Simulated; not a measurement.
Cu started on an In site in zincblende InAs, 64 atoms, charge −2

All numbers below come from an electronic-structure code, DFT, PBEsol, PAW, plane waves.

Command:

```sh
dft run in.yaml --threads 8 --pin off --max-ram 118750MiB --runs-dir r --events-out ev --progress --plain --backend cuda --devices 0, --max-vram 170GiB
```

The input less its lattice and atoms:

```yaml
crystal:
  symmetry: { detect: false }
kpoints:
  mp_grid: { grid: [1, 1, 1], shift: [0.25, 0.25, 0.25] }
hamiltonian:
  xc: pbesol
total_charge: -2
scf:
  occupations: { method: fermi_dirac, width: 0.01 }
relax:
  f_tol: 0.03
  max_steps: 80
  escape_saddle: false
  adjacent_minimum: "off"
output:
  forces: true
  eigenvalues: true
  populations: true
  charged_corrections: { epsilon: 15.1 }
```

Start:

```
In Cu As
1.0
    12.17468    0.00000    0.00000
     0.00000   12.17468    0.00000
     0.00000    0.00000   12.17468
In Cu As
31 1 32
Direct
  0.99872 0.99768 0.00256
  0.00227 0.00038 0.50032
  0.99873 0.50323 0.00045
  0.00074 0.49624 0.49788
  0.49763 0.99855 0.99954
  0.50076 0.00310 0.49979
  0.50031 0.49833 0.99853
  0.24949 0.25061 0.00192
  0.25089 0.25188 0.49711
  0.25000 0.74884 0.99881
  0.25075 0.75114 0.49691
  0.74864 0.24973 0.00054
  0.74969 0.25260 0.50217
  0.74679 0.74917 0.99940
  0.75215 0.75220 0.49742
  0.25091 0.00135 0.24932
  0.24798 0.99679 0.75223
  0.24868 0.50172 0.25055
  0.25124 0.50012 0.74918
  0.74877 0.99887 0.24601
  0.74757 0.99960 0.75009
  0.74954 0.50203 0.24909
  0.74931 0.50021 0.74771
  0.00188 0.25273 0.25048
  0.00121 0.24997 0.74866
  0.99840 0.74941 0.25072
  0.00158 0.74810 0.74953
  0.50163 0.25075 0.25052
  0.49725 0.24823 0.75057
  0.49958 0.75080 0.24876
  0.49756 0.75012 0.75206
  0.49970 0.49968 0.49972
  0.12713 0.12374 0.12457
  0.12576 0.12737 0.62430
  0.12543 0.62548 0.12689
  0.12312 0.62150 0.62436
  0.62319 0.12287 0.12282
  0.62552 0.12215 0.62333
  0.62482 0.62402 0.12541
  0.62674 0.62707 0.62435
  0.37450 0.37399 0.12424
  0.37594 0.37569 0.62487
  0.37806 0.87154 0.12562
  0.37295 0.87184 0.62438
  0.87476 0.37848 0.12403
  0.87245 0.37234 0.62544
  0.87672 0.87671 0.12621
  0.87744 0.87647 0.62562
  0.37628 0.12749 0.37661
  0.37630 0.12365 0.87390
  0.37523 0.62414 0.37511
  0.37473 0.62468 0.87563
  0.87600 0.12502 0.37487
  0.87524 0.12273 0.87739
  0.87772 0.62304 0.37520
  0.87221 0.62520 0.87642
  0.12290 0.37751 0.37611
  0.12437 0.37542 0.87477
  0.12339 0.87410 0.37623
  0.12199 0.87363 0.87478
  0.62535 0.37478 0.37386
  0.62339 0.37049 0.87427
  0.62452 0.87510 0.37513
  0.62473 0.87408 0.87520
```

Steps:

| step | energy less the first (eV) | largest force component (eV/Å) |
| --- | --- | --- |
| start | 0.000 | 0.837 |
| 1 | -1.135 | 0.386 |
| 2 | -1.267 | 0.057 |
| 3 | -1.275 | 0.032 |
| 4 | -1.275 | 0.018 |

A structure on the way, about -1.14 eV from the start:

```
In Cu As
1.0
    12.17468    0.00000    0.00000
     0.00000   12.17468    0.00000
     0.00000    0.00000   12.17468
In Cu As
31 1 32
Direct
  0.99907 0.99933 0.00113
  0.00059 0.00166 0.50043
  0.99965 0.50179 0.99964
  0.99919 0.49780 0.50059
  0.49898 0.99907 0.99937
  0.49947 0.99993 0.50074
  0.50042 0.49807 0.99927
  0.25032 0.25068 0.99897
  0.25414 0.25468 0.50417
  0.25002 0.74911 0.00054
  0.25268 0.74613 0.49453
  0.74984 0.24995 0.00108
  0.74723 0.25286 0.49527
  0.74863 0.74954 0.99948
  0.74853 0.74831 0.50405
  0.25149 0.99915 0.25117
  0.24904 0.99934 0.74950
  0.25380 0.50545 0.25320
  0.25313 0.49507 0.74631
  0.74923 0.00154 0.24993
  0.74990 0.99870 0.74995
  0.74717 0.49624 0.25287
  0.74529 0.50421 0.74581
  0.99883 0.25059 0.25016
  0.00101 0.24932 0.75030
  0.00036 0.74928 0.25107
  0.99863 0.74738 0.74857
  0.50552 0.25379 0.25298
  0.49430 0.25115 0.74623
  0.49565 0.74653 0.25351
  0.50346 0.74630 0.74634
  0.50096 0.50045 0.50047
  0.12540 0.12493 0.12527
  0.12639 0.12491 0.62420
  0.12430 0.62511 0.12439
  0.12588 0.62407 0.62382
  0.62302 0.12388 0.12373
  0.62513 0.12566 0.62560
  0.62416 0.62466 0.12560
  0.61647 0.61837 0.61567
  0.37429 0.37485 0.12676
  0.38465 0.38360 0.61699
  0.37459 0.87507 0.12455
  0.37378 0.87404 0.62444
  0.87576 0.37546 0.12404
  0.87372 0.37378 0.62577
  0.87353 0.87278 0.12542
  0.87629 0.87576 0.62464
  0.37518 0.12647 0.37444
  0.37331 0.12314 0.87570
  0.38439 0.61677 0.38340
  0.37461 0.62399 0.87427
  0.87514 0.12450 0.37466
  0.87491 0.12477 0.87484
  0.87400 0.62448 0.37515
  0.87385 0.62425 0.87439
  0.12666 0.37500 0.37404
  0.12379 0.37627 0.87632
  0.12475 0.87633 0.37479
  0.12371 0.87322 0.87551
  0.61788 0.38415 0.38316
  0.62500 0.37328 0.87238
  0.62501 0.87454 0.37393
  0.62314 0.87490 0.87492
```

End:

```xyz
64
Lattice="12.1747 0.0000 0.0000 0.0000 12.1747 0.0000 0.0000 0.0000 12.1747" Properties=species:S:1:pos:R:3 pbc="T T T"
In    0.0002   12.1734    0.0010
In   12.1733   12.1731    6.0964
In   12.1728    6.0953   12.1728
In   12.1712    6.0835    6.0865
In    6.0952   12.1722   12.1730
In    6.0849   12.1703    6.0865
In    6.0850    6.0838   12.1718
In    3.0600    3.0603    0.0125
In    3.1114    3.1122    6.1577
In    3.0503    9.1263   12.1704
In    3.0947    9.0758    6.0301
In    9.1263    3.0509   12.1705
In    9.0760    3.0955    6.0304
In    9.1167    9.1165   12.1651
In    9.0543    9.0545    6.1336
In    3.0611    0.0128    3.0607
In    3.0486   12.1693    9.1248
In    3.1103    6.1591    3.1104
In    3.0956    6.0310    9.0759
In    9.1240   12.1700    3.0496
In    9.1159   12.1648    9.1169
In    9.0756    6.0318    3.0958
In    9.0514    6.1327    9.0527
In    0.0129    3.0587    3.0599
In   12.1702    3.0483    9.1257
In   12.1703    9.1239    3.0506
In   12.1644    9.1139    9.1165
In    6.1595    3.1096    3.1108
In    6.0307    3.0924    9.0759
In    6.0315    9.0735    3.0958
In    6.1332    9.0516    9.0535
Cu    6.0697    6.0680    6.0710
As    1.5257    1.5241    1.5245
As    1.5330    1.5329    7.6023
As    1.5325    7.6033    1.5316
As    1.5372    7.6026    7.6031
As    7.6034    1.5322    1.5314
As    7.6039    1.5361    7.6030
As    7.6036    7.6027    1.5365
As    7.4353    7.4354    7.4339
As    4.5744    4.5739    1.5546
As    4.7147    4.7133    7.4873
As    4.5695   10.6468    1.5296
As    4.5614   10.6305    7.6043
As   10.6480    4.5686    1.5295
As   10.6312    4.5609    7.6047
As   10.6438   10.6430    1.5155
As   10.6267   10.6261    7.5863
As    4.5754    1.5536    4.5757
As    4.5677    1.5269   10.6477
As    4.7135    7.4845    4.7147
As    4.5621    7.6031   10.6328
As   10.6472    1.5275    4.5684
As   10.6439    1.5135   10.6447
As   10.6322    7.6031    4.5632
As   10.6250    7.5839   10.6261
As    1.5533    4.5746    4.5743
As    1.5280    4.5682   10.6472
As    1.5281   10.6475    4.5684
As    1.5134   10.6428   10.6434
As    7.4856    4.7137    4.7138
As    7.6029    4.5608   10.6315
As    7.6031   10.6313    4.5619
As    7.5849   10.6254   10.6259
```

The run converged.

Time: 5.6 s of wall time on one NVIDIA GB200 with 8 processor threads, on a host shared with other runs; peak host memory 2.2 GiB.

(1) How much energy did the relaxation gain, and which atom moved most?

The one k point has no symmetry partners, which can distort the end along one axis.

## Answers

(1) 1.28 eV in 4 steps, from a start with small random displacements; atom 40 (As) moved 0.32 Å, the median atom 0.04 Å (drift of the whole cell removed).
